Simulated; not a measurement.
# InP: response to a displaced atom

InP is deformed so: atom 2 (P) moved by (0.000, 0.000, 0.120) Å. What stress and forces result, by LAPW, PAW and all-electron datasets made for the crystal?

Computed with an electronic-structure code (DFT PBE, scalar-relativistic, unless a step's input says otherwise).

1 further run of the same task is left out (set aside as unsound or not needed).

## 1. The starting structure

The structure is cubic, space group F-43m (No. 216). The conventional cell has a = 5.960 Å, b = 5.960 Å, c = 5.960 Å, α = 90.00°, β = 90.00°, γ = 90.00°. In (site symmetry -43m) is surrounded by 4 P at 2.58 Å. P (site symmetry -43m) is surrounded by 4 In at 2.58 Å.

Coordinates:

```
CELL_PARAMETERS angstrom
0.00000 2.97988 2.97988
2.97988 0.00000 2.97988
2.97988 2.97988 0.00000
ATOMIC_POSITIONS crystal
In 0.00000 0.00000 0.00000
P 0.25000 0.25000 0.25000
```

Atoms are numbered in the order of the input: In1, P2.

## 2. The deformed structure

Space group F-43m before, Imm2 after.

## 3. Full-potential LAPW

input.yaml

```yaml
crystal:
  lattice:
    - [0.0, 2.9798790814, 2.9798790814]
    - [2.9798790814, 0.0, 2.9798790814]
    - [2.9798790814, 2.9798790814, 0.0]
  atoms:
    - { symbol: In, position: [0.0, 0.0, 0.0] }
    - { symbol: P, position: [0.2701350452, 0.2701350452, 0.2298649548] }
kpoints:
  mp_grid: { grid: [12, 12, 12] }
scf:
  occupations: { method: fermi_dirac, width: 0.08 }
hamiltonian:
  xc: pbe
  pseudopotentials: { kind: all_electron, lapw: { basis_error: 0.00025 } }
output:
  forces: true
  stress: true
  eigenvalues: true
```

Started as:

```sh
$ dft run input.yaml --threads 1 --pin off --max-ram 2048MiB --backend cpu --events-out ev --progress --plain --runs-dir out
```

The program printed, cut to the lines that bear on the results:

```text
LAPW: plane waves up to 8.812 Å⁻¹, error target 2.5e-4 eV per atom; small_component_spin mean_spin; P in spheres of 1.109 Å, 13 of its electrons in bands, Dirac shells []; In in spheres of 1.405 Å, 21 of its electrons in bands, Dirac shells []
[...]
Pseudopotentials: kind: all_electron
Pseudopotential: In, LAPW, valence charge 21, Koelling and Harmon's equation, gaussian nucleus
Pseudopotential: P, LAPW, valence charge 13, Koelling and Harmon's equation, gaussian nucleus
Functional definition: PBE
[...]
Crystal: 2 atoms, lattice volume = 52.921 Å³
Basis set: ecut = 295.8213023629703 eV, 609 PW (Γ), exchange–correlation at level 2
Bands: 21, of which v1, the nominal top of the filled ones, is band 17 counted from 1 (16 counted from 0)
Symmetry: 4 space group operations
Space group: Imm2 (ITA 44), of the structure as read, at distance tolerance 3.8e-5 Å
k-points: 280 of 1728 (time reversal used)
[...]
SCF iter   1: F=—  HF=-169355.786608 eV  |F-HF|=—  |Δ(HF+E_count)|=         —  Δρ=3.53e-2  dr2=1.28e0  ethr=3.76e-3  ⟨swp⟩=2.0  Hψ=39827  notcnv=0
[...]
the basis was enlarged: its passes take 707.1 KiB over the memory plan, 1 of 1 planned eigensolver slots
[...]
SCF iter   7: F=-169355.381570 eV  HF=-169355.381570 eV  |F-HF|=2.62e-8  |Δ(HF+E_count)|=   1.92e-6  Δρ=6.28e-6  dr2=3.37e-8  ethr=2.14e-9  ⟨swp⟩=3.0  Hψ=17366  notcnv=0
[...]
SCF converged after 7 iterations
Free energy (F): -169355.381570 eV
[...]
E sigma→0 (E₀):  -169355.381451 eV
Entropy (-TS):   -0.000237 eV (-0.119 meV/atom)
Fermi energy:    8.775274 eV
[...]
--- Forces (eV/Å), atoms counted from 1 ---
  atom   1  In    -0.00000000    -0.00000000     0.85748654
  atom   2  P      0.00000000    -0.00000000    -0.85752265
[...]
--- Stress (GPa, compression-positive) ---
        0.453131      -2.488655      -0.000000
       -2.488655       0.453131       0.000000
       -0.000000       0.000000       0.034022
  P = ⅓ Tr σ = 0.3134 GPa (3.134 kbar)
--- Band table (eV; the first three rows and the last of 280) ---
  k-point 0: bands = ["-159.2325", "-109.7188", "-109.7115", "-109.7042", "-106.5498", "-65.0427", "-65.0363", "-65.0273", "-5.7674", "-5.7580", "-5.7173", "-5.6131", "-5.6128", "-2.8055", "8.1291", "8.3953", "8.5653", "8.8227", "12.3689", "12.4488", "12.6330"]
[...]
```

It took 2 min on 1 thread, shared host.

Result: pressure 0.31 GPa; gap on the k mesh 0.26 eV; largest force 0.858 eV/Å.

## 4. PAW with frozen cores

Edit input.yaml of step 3 so:

```diff
@@ -14,3 +14,3 @@
   xc: pbe
-  pseudopotentials: { kind: all_electron, lapw: { basis_error: 0.00025 } }
+  pseudopotentials: { kind: paw }
 output:
@@ -19 +19,6 @@
   eigenvalues: true
+  efg: { contact_densities: true }
+  write_density: true
+  write_potential: true
+  elf: true
+  volumetric_format: npy
```

Started as:

```sh
$ dft run input.yaml --threads 1 --pin off --max-ram 2048MiB --backend cpu --events-out ev --progress --plain --runs-dir out
```

The program printed, cut to the lines that bear on the results:

```text
In: output.efg is read without spin–orbit coupling, which moves field gradients at and beside such atoms by some per cent and up to a factor of two; PAW files take it under magnetization.noncollinear and magnetization.spin_orbit
[...]
Pseudopotentials: kind: paw
Pseudopotential: In, paw, valence charge 13, recommended cutoff 420 eV (normal)
Pseudopotential: P, paw, valence charge 5, recommended cutoff 420 eV (normal)
[... 1 set-up line as earlier in the session ...]
[...]
Crystal: 2 atoms, lattice volume = 52.921 Å³
Basis set: ecut = 420 eV, 1037 PW (Γ), exchange–correlation on 60×60×60 points (8 copies of the dense FFT grid, shifted against one another)
Bands: 13, of which v1, the nominal top of the filled ones, is band 9 counted from 1 (8 counted from 0)
[... 2 set-up lines as earlier in the session ...]
[...]
Fermi energy:    6.775913 eV
[...]
--- Forces (eV/Å), atoms counted from 1 ---
  atom   1  In     0.00000000     0.00000000     0.85865208
  atom   2  P     -0.00000000     0.00000000    -0.85867974
[...]
--- Stress (GPa, compression-positive) ---
        0.451459      -2.494097      -0.000000
       -2.494097       0.451459       0.000000
        0.000000       0.000000       0.031503
  P = ⅓ Tr σ = 0.3115 GPa (3.115 kbar)
--- PAW observables at the nuclei: V_zz in 10²¹ V/m², potentials from the cell's mean, atoms counted from 1 ---
  atom   1  In V_zz =    -6.305249   η = 0.8145   by run symmetry: allowed
            electrostatic potential = -7935.810268 V   contact ρ = 1133004.764890 e/Å³
  atom   2  P  V_zz =    -0.699249   η = 0.8984   by run symmetry: allowed
            electrostatic potential = -1494.501689 V   contact ρ = 16021.140430 e/Å³
--- Band table (eV; the first three rows and the last of 280) ---
  k-point 0: bands = ["-7.7636", "-7.7547", "-7.7148", "-7.6098", "-7.6096", "-4.8057", "6.1292", "6.3957", "6.5655", "6.8240", "10.3667", "10.4468", "10.6313"]
[...]
```

Wall time 24 s (1 thread, shared host).

Result: pressure 0.31 GPa; gap on the k mesh 0.26 eV; largest force 0.859 eV/Å; Vzz In1 -6.31 (η = 0.81), P2 -0.70 (η = 0.90) (10²¹ V/m²).

The fields are shown in the conventional cell of this run's space group, carried over from its grid by interpolation.

Density in a lattice plane of the grid's cell (edges 4.21 and 5.96 Å, at 0.000 of the third edge), which holds In and P.

Values in e/Å³, 12 rows by 8 columns:
```
 5.11  1.93  0.39  0.32  0.34  0.32  0.39  1.92
 0.52  0.36  0.41  0.69  0.65  0.69  0.41  0.36
 0.10  0.16  0.43  0.63  0.05  0.63  0.43  0.16
 0.04  0.08  0.30  0.61  0.37  0.61  0.30  0.08
 0.02  0.04  0.14  0.38  0.55  0.38  0.14  0.04
 0.01  0.02  0.05  0.12  0.17  0.12  0.05  0.02
 0.02  0.02  0.03  0.04  0.05  0.04  0.03  0.02
 0.03  0.03  0.02  0.02  0.02  0.02  0.02  0.03
 0.10  0.08  0.04  0.02  0.01  0.02  0.04  0.08
 0.53  0.30  0.09  0.03  0.02  0.03  0.09  0.30
 5.11  1.93  0.25  0.06  0.04  0.06  0.25  1.93
13.08  4.57  0.43  0.13  0.10  0.13  0.43  4.57
```
Columns run along the first of these edges and rows up along the second, over one cell in 8 and 12 even steps from the bottom left corner. Atoms in the plane (fractional): In at (0.00, 0.00), P at (0.50, 0.73).

ELF in the same plane.

Values, 12 rows by 8 columns:
```
0.07 0.20 0.30 0.75 0.78 0.75 0.29 0.20
0.23 0.23 0.72 0.88 0.61 0.88 0.72 0.23
0.19 0.43 0.83 0.54 0.01 0.54 0.83 0.43
0.07 0.32 0.71 0.58 0.12 0.58 0.71 0.32
0.02 0.13 0.51 0.74 0.79 0.74 0.51 0.13
0.01 0.03 0.19 0.47 0.59 0.47 0.19 0.03
0.01 0.01 0.03 0.11 0.17 0.11 0.03 0.01
0.06 0.04 0.02 0.02 0.03 0.02 0.02 0.04
0.19 0.16 0.08 0.02 0.01 0.02 0.08 0.16
0.24 0.23 0.19 0.06 0.02 0.06 0.19 0.23
0.07 0.23 0.23 0.14 0.08 0.14 0.23 0.23
0.00 0.09 0.23 0.33 0.40 0.33 0.23 0.09
```
Columns run along the first of these edges and rows up along the second, over one cell in 8 and 12 even steps from the bottom left corner. Atoms in the plane (fractional): In at (0.00, 0.00), P at (0.50, 0.73).

Both are smooth fields of the valence electrons: close to the nuclei they are not physical.

Maxima of ELF outside the ion cores: 0.90 on the P–In line, 0.9 Å from P.

## 5. Datasets made for this crystal

Edit input.yaml of step 4 so:

```diff
@@ -14,3 +14,3 @@
   xc: pbe
-  pseudopotentials: { kind: paw }
+  pseudopotentials: { kind: all_electron, datasets: crystal }
 output:
@@ -20,5 +20 @@
   efg: { contact_densities: true }
-  write_density: true
-  write_potential: true
-  elf: true
-  volumetric_format: npy
```

Started as:

```sh
$ dft run input.yaml --threads 1 --pin off --max-ram 2048MiB --backend cpu --events-out ev --progress --plain --runs-dir out
```

The program printed, cut to the lines that bear on the results:

```text
[...]
In: output.efg is read without spin–orbit coupling, which moves field gradients at and beside such atoms by some per cent and up to a factor of two; PAW files take it under magnetization.noncollinear and magnetization.spin_orbit
[...]
[... 1 set-up line as earlier in the session ...]
Pseudopotential: In, paw, valence charge 21, recommended cutoff 240 eV (normal), Koelling and Harmon's equation, gaussian nucleus
Pseudopotential: P, paw, valence charge 5, recommended cutoff 240 eV (normal), Koelling and Harmon's equation, gaussian nucleus
[... 1 set-up line as earlier in the session ...]
[...]
Crystal: 2 atoms, lattice volume = 52.921 Å³
Basis set: ecut = 240 eV, 459 PW (Γ), exchange–correlation on 48×48×48 points (8 copies of the dense FFT grid, shifted against one another)
Bands: 13, of which v1, the nominal top of the filled ones, is band 9 counted from 1 (8 counted from 0)
[... 1 set-up line as earlier in the session ...]
[...]
  atom   1  In     0.00000000    -0.00000000     0.85719959
  atom   2  P     -0.00000000     0.00000000    -0.85746129
[...]
--- Stress (GPa, compression-positive) ---
        0.452329      -2.488502       0.000000
       -2.488502       0.452329       0.000000
       -0.000000       0.000000       0.033330
  P = ⅓ Tr σ = 0.3127 GPa (3.127 kbar)
  It holds what live shells' own plane waves past their cutoff add
--- PAW observables at the nuclei: V_zz in 10²¹ V/m², potentials from the cell's mean, atoms counted from 1 ---
  atom   1  In V_zz =    -6.281712   η = 0.8145   by run symmetry: allowed
            electrostatic potential = -7935.696376 V   contact ρ = 1132945.854803 e/Å³
  atom   2  P  V_zz =    -0.692886   η = 0.8963   by run symmetry: allowed
            electrostatic potential = -1494.347788 V   contact ρ = 16034.102148 e/Å³
--- Band table (eV; the first three rows and the last of 280) ---
  k-point 0: bands = ["-5.7673", "-5.7579", "-5.7171", "-5.6130", "-5.6127", "-2.8054", "8.1292", "8.3954", "8.5653", "8.8228", "12.3690"]
[...]
```

Run time: 50 s. Hardware: 1 thread, shared host.

Read from it: pressure 0.31 GPa; gap on the k mesh 0.26 eV; largest force 0.857 eV/Å; Vzz In1 -6.28 (η = 0.81), P2 -0.69 (η = 0.90) (10²¹ V/m²).

## 6. Stress and forces compared

Stress (GPa, compression positive):

| method | xx | yy | zz | yz | xz | xy |
| --- | --- | --- | --- | --- | --- | --- |
| LAPW | 0.45 | 0.45 | 0.03 | 0.00 | 0.00 | -2.49 |
| PAW | 0.45 | 0.45 | 0.03 | 0.00 | 0.00 | -2.49 |
| crystal datasets | 0.45 | 0.45 | 0.03 | 0.00 | 0.00 | -2.49 |

Forces (eV/Å):

| atom | LAPW x | LAPW y | LAPW z | PAW x | PAW y | PAW z | crystal datasets x | crystal datasets y | crystal datasets z |
| --- | --- | --- | --- | --- | --- | --- | --- | --- | --- |
| In1 | 0.000 | 0.000 | 0.857 | 0.000 | 0.000 | 0.859 | 0.000 | 0.000 | 0.857 |
| P2 | 0.000 | 0.000 | -0.858 | 0.000 | 0.000 | -0.859 | 0.000 | 0.000 | -0.857 |

```
          method  pressure (GPa)  gap on the k mesh (eV)  largest force (eV/Å)  Vzz In1 (10²¹ V/m²)  Vzz P2 (10²¹ V/m²)  SCF cycles, all passes   time
            LAPW            0.31                    0.26                 0.858                    –                   –                       7  2 min
             PAW            0.31                    0.26                 0.859                -6.31               -0.70                       6   24 s
crystal datasets            0.31                    0.26                 0.857                -6.28               -0.69                       8   50 s
```

## 7. Outcome

| quantity | value |
| --- | --- |
| pressure | LAPW 0.31, PAW 0.31, crystal datasets 0.31 GPa |
| largest shear or deviatoric stress (LAPW) | 2.49 GPa |
| force on P2 along the move | -0.858 eV/Å |

In words: The force on P2 points against the move, a stiffness of 7.15 eV/Å² with all periodic images moving together. No run of the undeformed cell stands beside it, so the pressure holds what the given cell had before the change. PAW: stress within 0.01 GPa of LAPW, forces within 1 meV/Å. Crystal datasets: stress within 0.01 GPa of LAPW, forces within 1 meV/Å.
